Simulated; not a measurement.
# Relaxation of Ba2LaOsO6, part 2 of 2

The start is Ba2LaOsO6, a borrowed structure type, volume estimated. Where does it settle when we relax the atoms in a fixed cell, and what is it like there?

DFT, PBE, no spin polarisation, plane waves, PAW. Relaxing the atoms in a fixed cell. Earlier steps stand in the parts before.

## 3. More of the same log

The log, continued:

```text
preconditioner: auto → Kerker (q_TF=auto, 2.451 Å⁻¹)  [metal: Δε(μ)=0.046 eV  Ē_g=12.235 eV  σ=0.100 eV  W_gap=0.11  n_scr=50 (ndim 8)  ℏωp=24.5 eV  f_vac=0.000  D(μ)=7.32/eV (n_scr^D=58)]
SCF iter   2: F=—  HF=-32947.290474 eV  |F-HF|=—  |Δ(HF+E_count)|=   2.59e-4  Δρ=4.79e-4  dr2=2.14e-4  ethr=3.02e-6  ⟨swp⟩=2.0  Hψ=1604  notcnv=0  defer=45
SCF iter   3: F=—  HF=-32947.290467 eV  |F-HF|=—  |Δ(HF+E_count)|=   6.34e-6  Δρ=2.58e-4  dr2=6.18e-5  ethr=2.57e-7  ⟨swp⟩=2.1  Hψ=1383  notcnv=0  defer=45
SCF iter   4: F=-32947.290466 eV  HF=-32947.290469 eV  |F-HF|=3.04e-6  |Δ(HF+E_count)|=   1.38e-6  Δρ=4.06e-5  dr2=5.77e-6  ethr=7.57e-9  ⟨swp⟩=16.7  Hψ=9944  notcnv=0
SCF 3 converged in 4 iterations: F = -32947.290466 eV  dr2 = 5.77e-6
relax step   3: F+E_penalty+E_count = -32947.29046563 eV  Δ(F+E_penalty+E_count) = -8.742e-3 eV  max|allowed force component| = 8.442e-3 eV/Å  Δτ_max = 0.0090 Å  (4 SCF iters, dr2 threshold 6.28e-6 eV, accepted)
iter 1 solved again at ethr=6.97e-9 eV; its pass at ethr=3.10e-3 eV (dr2=5.78e-6 eV) is discarded
SCF iter   1: F=—  HF=-32947.290450 eV  |F-HF|=—  |Δ(HF+E_count)|=         —  Δρ=4.07e-5  dr2=5.78e-6  ethr=6.97e-9  ⟨swp⟩=1.0  Hψ=2560  notcnv=0
preconditioner: auto → Kerker (q_TF=auto, 2.451 Å⁻¹)  [metal: Δε(μ)=0.047 eV  Ē_g=12.249 eV  σ=0.100 eV  W_gap=0.12  n_scr=50 (ndim 8)  ℏωp=24.5 eV  f_vac=0.000  D(μ)=7.33/eV (n_scr^D=58)]
SCF iter   2: F=—  HF=-32947.290468 eV  |F-HF|=—  |Δ(HF+E_count)|=   1.78e-5  Δρ=2.84e-5  dr2=3.49e-6  ethr=6.96e-9  ⟨swp⟩=1.0  Hψ=974  notcnv=0
SCF iter   3: F=—  HF=-32947.290467 eV  |F-HF|=—  |Δ(HF+E_count)|=   7.26e-7  Δρ=2.06e-5  dr2=7.12e-7  ethr=4.20e-9  ⟨swp⟩=2.2  Hψ=1449  notcnv=0
SCF iter   4: F=-32947.290467 eV  HF=-32947.290467 eV  |F-HF|=6.04e-9  |Δ(HF+E_count)|=   1.47e-7  Δρ=4.11e-6  dr2=2.65e-8  ethr=1.20e-10  ⟨swp⟩=10.3  Hψ=7822  notcnv=0
SCF 4 converged in 4 iterations: F = -32947.290467 eV  dr2 = 2.65e-8
relax step   4: F+E_penalty+E_count = -32947.29046721 eV  Δ(F+E_penalty+E_count) = -1.582e-6 eV  max|allowed force component| = 7.911e-3 eV/Å  Δτ_max = 0.0000 Å  (4 SCF iters, accepted)
SCF converged after 4 iterations
Free energy (F): -32947.290467 eV
Harris-Foulkes:  -32947.290467 eV  (|F-HF|=6.04e-9)
Internal energy: -32947.062478 eV  (E = F + TS)
E sigma→0 (E₀):  -32947.176473 eV
Entropy (-TS):   -0.227989 eV (-22.799 meV/atom)
Fermi energy:    11.770865 eV
--- Per-component energies (eV) ---
  E_band       = -273.223257
  E_kinetic    = 2142.557504
  E_local      = -4873.281695  (includes V_loc(G=0)·N_el)
  E_nonlocal   = 497.152305
  E_hartree    = 1894.513325
  E_xc         = -1187.776900
  E_vxc        = -1271.484715  (∫ρ·V_xc dr)
  E_paw        = -25827.315574  (= ΣΔE_a)
  E_vpaw       = -557.204245  (= ΣTr[D̂ρ^β])
  E_aug_tail   = 0.014511  (compensation charges beyond the density's cutoff)
  E_ewald      = -5592.925956
  E_smearing   = -0.227989  (= −TS)
  E_closure    = -0.000000  (closes the sum)
  Σ components = -32947.290467   (vs F -32947.290467, Δ=0.00e0)
--- Forces (eV/Å), atoms counted from 1 ---
  atom   1  Ba     0.00000000     0.00000000     0.00000000
  atom   2  Ba    -0.00000000     0.00000000     0.00000000
  atom   3  La     0.00000000     0.00000000    -0.00000000
  atom   4  Os    -0.00000000    -0.00000000    -0.00000000
  atom   5  O      0.00791090     0.00000000     0.00000000
  atom   6  O     -0.00000000     0.00791090    -0.00000000
  atom   7  O     -0.00791090    -0.00000000    -0.00000000
  atom   8  O      0.00000000    -0.00791090     0.00000000
  atom   9  O     -0.00000000    -0.00000000     0.00791090
  atom  10  O      0.00000000     0.00000000    -0.00791090
  max |Σ_I F_I| component: 1.04e-17 eV/Å
--- Stress (GPa, compression-positive) ---
        2.454199       0.000000      -0.000000
       -0.000000       2.454199       0.000000
       -0.000000      -0.000000       2.454199
  P = ⅓ Tr σ = 2.4542 GPa (24.542 kbar)
--- Band table (eV; the first three rows and the last of 20) ---
  k-point 0: bands = ["-75.9505", "-35.3600", "-35.3600", "-35.3600", "-19.3597", "-15.9167", "-15.8356", "-7.1607", "-6.9475", "-6.9475", "-6.9475", "-6.7203", "-6.7203", "-2.6952", "-2.6952", "-2.6952", "-1.4277", "-1.4277", "-1.4277", "-0.9133", "-0.9133", "-0.9133", "4.9011", "4.9011", "5.5970", "6.0835", "6.0835", "6.0835", "8.1613", "8.1613", "8.1613", "8.5444", "8.5444", "8.5444", "9.1125", "9.1125", "9.1125", "9.5495", "9.5495", "9.5495", "11.3005", "11.3005", "11.3005", "14.0905", "14.0905", "14.9876", "15.2133", "15.2133", "15.2133", "15.4922", "15.6455", "15.6455"]
  k-point 1: bands = ["-75.9505", "-35.3600", "-35.3600", "-35.3600", "-19.3588", "-15.9132", "-15.8395", "-7.3684", "-7.0382", "-7.0382", "-6.7312", "-6.6187", "-6.6187", "-2.7345", "-2.7227", "-2.7227", "-1.3930", "-1.3930", "-1.3422", "-0.9302", "-0.9302", "-0.9230", "5.0482", "5.0482", "5.7385", "5.9981", "6.0717", "6.0717", "7.9607", "8.0484", "8.0484", "8.3997", "8.3997", "8.5837", "8.9308", "8.9772", "8.9772", "9.4779", "9.4779", "9.4994", "11.3687", "11.4209", "11.4209", "14.3130", "14.3130", "15.1864", "15.2568", "15.2568", "15.3027", "15.4906", "15.6996", "15.6996"]
  k-point 2: bands = ["-75.9505", "-35.3600", "-35.3600", "-35.3600", "-19.3568", "-15.9028", "-15.8507", "-7.5990", "-7.1549", "-7.1549", "-6.4766", "-6.4766", "-6.4732", "-2.8456", "-2.7846", "-2.7846", "-1.3011", "-1.3011", "-1.1453", "-0.9811", "-0.9811", "-0.9207", "5.4504", "5.4504", "5.8254", "6.0435", "6.0435", "6.1038", "7.4583", "7.6620", "7.6620", "8.1124", "8.1124", "8.5329", "8.6917", "8.7789", "8.7789", "9.3064", "9.3064", "9.3671", "11.5571", "11.6503", "11.6503", "14.8739", "14.8739", "15.2048", "15.3465", "15.3465", "15.5602", "15.6645", "15.6645", "15.8165"]
  k-point 19: bands = ["-75.9505", "-35.3600", "-35.3600", "-35.3600", "-19.3538", "-15.8793", "-15.8752", "-7.6367", "-7.1136", "-6.9767", "-6.8566", "-6.6106", "-6.3995", "-2.8611", "-2.6258", "-2.5687", "-1.0757", "-1.0693", "-1.0558", "-1.0110", "-0.9581", "-0.9387", "5.0910", "5.2242", "5.6374", "5.7654", "6.0011", "6.1858", "7.0677", "7.4123", "7.4501", "8.0437", "8.1702", "8.4653", "8.5018", "8.6050", "8.8675", "8.9061", "9.3304", "9.3708", "11.5556", "11.7974", "12.1587", "15.3943", "15.5079", "15.6052", "15.7390", "15.7479", "15.7845", "15.8447", "15.8914", "15.9599"]
--- Relaxed structure (4 steps of the walk, 4 accepted, 0 SCFs on fresh bases) ---
  F+E_penalty+E_count = -32947.29046721 eV   max|allowed force component| = 7.911e-3 eV/Å
  atoms:
    - { symbol: Ba, position: [0.25, 0.25, 0.25] }
    - { symbol: Ba, position: [0.75, 0.75, 0.75] }
    - { symbol: La, position: [0.5, 0.5, 0.5] }
    - { symbol: Os, position: [8.894798678290671e-19, -5.660326431639524e-19, -8.086180616627982e-20] }
    - { symbol: O, position: [0.7720804727658133, 0.22791952723418668, 0.22791952723418674] }
    - { symbol: O, position: [0.22791952723418668, 0.7720804727658133, 0.22791952723418674] }
    - { symbol: O, position: [0.22791952723418674, 0.7720804727658133, 0.7720804727658133] }
    - { symbol: O, position: [0.7720804727658133, 0.22791952723418674, 0.7720804727658133] }
    - { symbol: O, position: [0.22791952723418668, 0.22791952723418668, 0.7720804727658133] }
    - { symbol: O, position: [0.7720804727658133, 0.7720804727658133, 0.22791952723418674] }
--- Löwdin populations: 10 sites ---
  site symbol       q [e]
     0     Ba      8.1890
     1     Ba      8.1890
     2     La     10.6982
     3     Os     14.3801
     4      O      6.8014
     5      O      6.8014
     6      O      6.8014
     7      O      6.8014
     8      O      6.8014
     9      O      6.8014
  spilling = 0.008862 (of n_electrons = 83.000000)
--- Bader charges: 10 sites ---
  site symbol  charge [e]  shift [e]
     0     Ba      1.5360     0.0000
     1     Ba      1.5360     0.0000
     2     La      1.9431     0.0005
     3     Os      2.1873     0.0013
     4      O     -1.2004     0.0001
     5      O     -1.2004     0.0001
     6      O     -1.2004     0.0001
     7      O     -1.2004     0.0001
     8      O     -1.2004     0.0001
     9      O     -1.2004     0.0001
  estimated error of the sums over rays = 2.5e-4 e
```

It took 95 s on 2 threads of AMD EPYC 7R43 (Zen 3), shared host; peak memory 0.65 GiB.

The steps of the relaxation:

| step | energy from step 1 (eV/cell) | largest force component (eV/Å) |
| --- | --- | --- |
| 1 | 0.0000 | 1.4209 |
| 2 | -0.1785 | 0.3171 |
| 3 | -0.1872 | 0.0084 |
| 4 | -0.1872 | 0.0079 |

Step 1 is the start. Step 4 solves the same geometry again.

The largest move, 0.04 Å, is shared by several atoms, O9 among them.

## 4. Total and projected density of states

States per cell by energy window, from dos.tsv and pdos.tsv (tetrahedra; eV from the Fermi level):

| from | to | total | O p | Os d |
| --- | --- | --- | --- | --- |
| -4.5 | -4.0 | 3.58 | 3.04 | 0.05 |
| -4.0 | -3.5 | 4.23 | 3.61 | 0.02 |
| -3.5 | -3.0 | 5.85 | 5.22 | 0.02 |
| -3.0 | -2.5 | 5.85 | 5.35 | 0.02 |
| -2.5 | -2.0 | 2.79 | 2.66 | 0.00 |
| -2.0 | -1.5 | 0.00 | 0.00 | 0.00 |
| -1.5 | -1.0 | 0.00 | 0.00 | 0.00 |
| -1.0 | -0.5 | 0.27 | 0.05 | 0.16 |
| -0.5 | 0.0 | 2.31 | 0.63 | 1.31 |
| 0.0 | 0.5 | 3.42 | 1.23 | 1.91 |
| 0.5 | 1.0 | 0.00 | 0.00 | 0.00 |
| 1.0 | 1.5 | 0.00 | 0.00 | 0.00 |
| 1.5 | 2.0 | 0.00 | 0.00 | 0.00 |

## 5. Charges

Gathered by element (positive charge: electrons given up): Löwdin charges also hold the electrons that the projection spills.

| element | atoms | Bader charge (e) | Bader volume (Å³) | Löwdin charge (e) |
| --- | --- | --- | --- | --- |
| Ba | 2 | +1.54 | 24.1 | +1.81 |
| La | 1 | +1.94 | 17.3 | +0.30 |
| Os | 1 | +2.19 | 10.9 | +1.62 |
| O | 6 | -1.20 | 13.6 | -0.80 |

The Löwdin projection spills 0.9 % of the electrons and depends on the orbitals chosen; where it disagrees with Bader's partition, neither is an observable.

## 6. Real-space fields

Maps in the plane spanned by b and c at height 0.250 along a (axes of the input's cell), one cell: b runs left to right (18 points from zero), c bottom to top (18 points), 60° apart. These are the smooth PAW fields, not the true ones near the nuclei.

Valence density. Ten steps from '0' (0.06 e/Å³) to '9' (7.34 e/Å³), finer at the low end (step k begins (100^(k/10) - 1)/99 of the way up):
```
233321000012332232
345653100024665333
347886310024798532
236998521014799852
124799742112589963
102477642222357763
100234432232224442
100012221223211221
122211000122210000
234442100012221000
246665310023442100
246656531024675310
146534652124798631
125643564113799852
113565664202479863
101356664200246753
100124443200023443
211111222111112332
```

ELF. Ten even steps from '0' (0.00) to '9' (0.88):
```
136641000026642121
258997200158987322
269889720049988831
148648940017964872
127967951112896884
103899951221289996
100379851243127986
000014531134211452
024310110012210010
279985100011110000
599999820135554200
499538981158999720
199300895049978971
059800398117964894
117983599303896896
101799999400378986
100159997200024653
111101452001111221
```

Atoms within 0.2 Å of the plane, in fractions of b and c: Ba at (0.25, 0.25), O at (0.77, 0.23), O at (0.77, 0.77), O at (0.23, 0.77).

At the density minimum on some short contacts:

| contact | length (Å) | minimum at (fraction) | density (e/Å³) | ELF |
| --- | --- | --- | --- | --- |
| La3–O5 | 2.335 | 0.55 | 0.462 | 0.18 |
| Ba1–O5 | 3.040 | 0.53 | 0.115 | 0.06 |

## 7. What came out

This closing draws on all 2 parts.

| quantity | value |
| --- | --- |
| moves | 2 |
| energy gained | 18.7 meV/atom |
| largest move | 0.04 Å (O) |
| space group (0.01 Å), before / after | Fm-3m / Fm-3m |
| pressure left in the fixed cell | 2.5 GPa |
| character | metal |
| density of states, mean within 0.25 eV of the Fermi level | 7.5 per eV per cell |
| Bader charges | Ba +1.54, La +1.94, Os +2.19, O -1.20 e |

What this shows: In the fixed cell the largest move of an atom is 0.04 Å; the energy fell by 18.7 meV per atom. The fixed cell still holds a mean pressure of 2.5 GPa, so it would expand if let free. The run held to 48 symmetry operations, so a lower structure without them is not ruled out. It is a metal; within 0.25 eV of the Fermi level the density of states averages 7.5 per eV per cell, mostly Os d (56 %) and O p (34 %). By Bader's partition Os gives up most (+2.19 e) and O takes most (-1.20 e).

Caveats: an odd count of electrons without spin polarisation forces a partly filled band; the SCF threshold is loose for a stress.
